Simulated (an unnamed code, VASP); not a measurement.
**Two plane-wave programs on TlH**

INCAR

```
PREC     = Accurate       # precision mode
ENCUT    = 520            # plane-wave cutoff, eV
EDIFF    = 1E-6           # SCF threshold, eV
ISMEAR   = -1             # smearing method
SIGMA    = 0.15           # smearing width, eV
LREAL    = False          # projectors in reciprocal space
LASPH    = True           # aspherical terms in the spheres
NELM     = 100            # most SCF steps
ALGO     = Normal         # electronic algorithm
ISIF     = 2              # what is computed and relaxed
LWAVE    = False          # write WAVECAR
LCHARG   = False          # write CHGCAR
NBANDS   = 14             # bands
```

Contents of KPOINTS:

```
regular mesh
0
Gamma
  14 14 14
```

Contents of POSCAR:

```
TlH
1.0
    3.1811000000      0.0000000000      0.0000000000
    0.0000000000      3.1811000000      0.0000000000
    0.0000000000      0.0000000000      3.1811000000
Tl H
1 1
Direct
    0.0000000000      0.0000000000      0.0000000000
    0.5000000000      0.5000000000      0.5000000000
```

Input for the unnamed code:

```yaml
crystal:
  lattice:
    - [3.1811, 0.0, 0.0]
    - [0.0, 3.1811, 0.0]
    - [0.0, 0.0, 3.1811]
  atoms:
    - { symbol: Tl, position: [0.0, 0.0, 0.0] }
    - { symbol: H, position: [0.5, 0.5, 0.5] }
basis:
  ecutwfc: 420
kpoints:
  mp_grid: { grid: [14, 14, 14] }
hamiltonian:
  xc: lda
scf:
  occupations: { method: fermi_dirac, width: 0.15 }
output:
  forces: true
  stress: true
  eigenvalues: true
```

Alike in both runs: task single point; functional LDA; k mesh 14 × 14 × 14; occupations fermi-dirac, width 0.15 eV; no spin polarisation.

|  | VASP | unnamed code |
| --- | --- | --- |
| version | VASP 6.6.1 | unnamed code |
| potentials or method | VASP PAW LDA potentials, release 64 (Tl_d, H) | scalar-relativistic, plane waves, PAW |
| plane-wave cutoff (eV) | 520 | 420 |
| valence electrons in the cell | 14 | 14 |

```csv
,VASP,unnamed code,unnamed code less VASP
gap on the k mesh at the Fermi level (eV),none,none,-
pressure (GPa),0.1,0.2,+0.11
```

A gap of «none» marks a metal or a gap that the smearing closes.

The runs have no spin-orbit coupling, so splittings on Tl are missing.

Run times:

- unnamed code: 4.1 s of wall time on 1 thread of an Arm Neoverse N1, started by `dft run input.yaml --threads 1 --pin off --max-ram 1228MiB --backend cpu --events-out ev --progress --plain --runs-dir out`.

Each run was timed once on a host shared with other jobs, which can slow it. A time includes anything else that the run computed. The unnamed code was a development build.
